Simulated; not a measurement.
Computed with an electronic-structure code, DFT PBE, scalar-relativistic, plane waves, PAW. All cells share a 420 eV cutoff and Γ-centred k meshes spaced about 0.3 Å⁻¹ or finer (0.25 for metals, 2π included). No spin polarisation.

These are static total energies at zero pressure.

Two relaxed structures of Mo2W3:

A. Space group I4/mmm (No. 139), tetragonal, a = 3.173 Å, c = 15.883 Å. Mo has 8 W at 2.75 Å, 5 Mo at 3.17 Å and 1 W at 3.18 Å; around W on a site of symmetry 4mm lie 4 Mo at 2.75 Å, 4 W at 2.75 Å, 5 W at 3.17 Å and 1 Mo at 3.18 Å; W on a site of symmetry 4/mmm has 8 Mo at 2.75 Å and 6 W at 3.17 Å.

B. Space group Fmmm (No. 69), orthorhombic, a = 3.174 Å, b = 4.486 Å, c = 22.467 Å. Mo is surrounded by 4 Mo at 2.75 Å, 4 W at 2.75 Å, 4 W at 3.17 Å and 2 Mo at 3.17 Å; around W on a site of symmetry mm2 lie 6 W at 2.75–2.76 Å, 2 Mo at 2.75 Å, 4 W at 3.17–3.18 Å and 2 Mo at 3.17 Å; W on a site of symmetry mmm has 4 W at 2.75 Å, 4 Mo at 2.75 Å, 4 Mo at 3.17 Å and 2 W at 3.17 Å.

Question: Which arrangement of the elements on these sites is preferred, and by what margin?

Answer: They are level within the accuracy (under 1 meV/atom apart). The two share one framework of sites and differ in which element sits where. A has Mo and W ordered on bcc sites, space group I4/mmm (No. 139), 16.0 Å³/atom and no gap on its mesh; B has Mo and W ordered on bcc sites, space group Fmmm (No. 69), 16.0 Å³/atom and no gap. Counting all near atoms (those within 1.25 times the shortest distance at each site; a plus sign parts nearer from farther groups), A and B both have Mo 8+6, W 8+6. Both come from trial cells of a structure search.

The k mesh leaves some 4 meV/atom of noise in the energy of each metallic cell. These runs have no spin–orbit coupling, which can matter for W. Trial moments fell under 0.15 μB along the way in I4/mmm and Fmmm; another start might hold them. Cells relaxed within their symmetry can be saddle points.

Wall-clock times with 5 atoms in the input, where recorded: PBE single point (2 runs), 51 to 65 s each; PBE cell relaxation (2 runs), 6.8 to 9.2 min each. They ran on one thread of Intel Xeon at 2.5 GHz (Skylake/Cascade Lake). Launch command: `dft run input.yaml --threads 1 --pin off --max-ram 2560MiB --backend cpu --events-out ev --progress --plain --runs-dir out`. The times give a sense of scale, and aren't a controlled comparison. The hosts were shared, and the program was a development build.
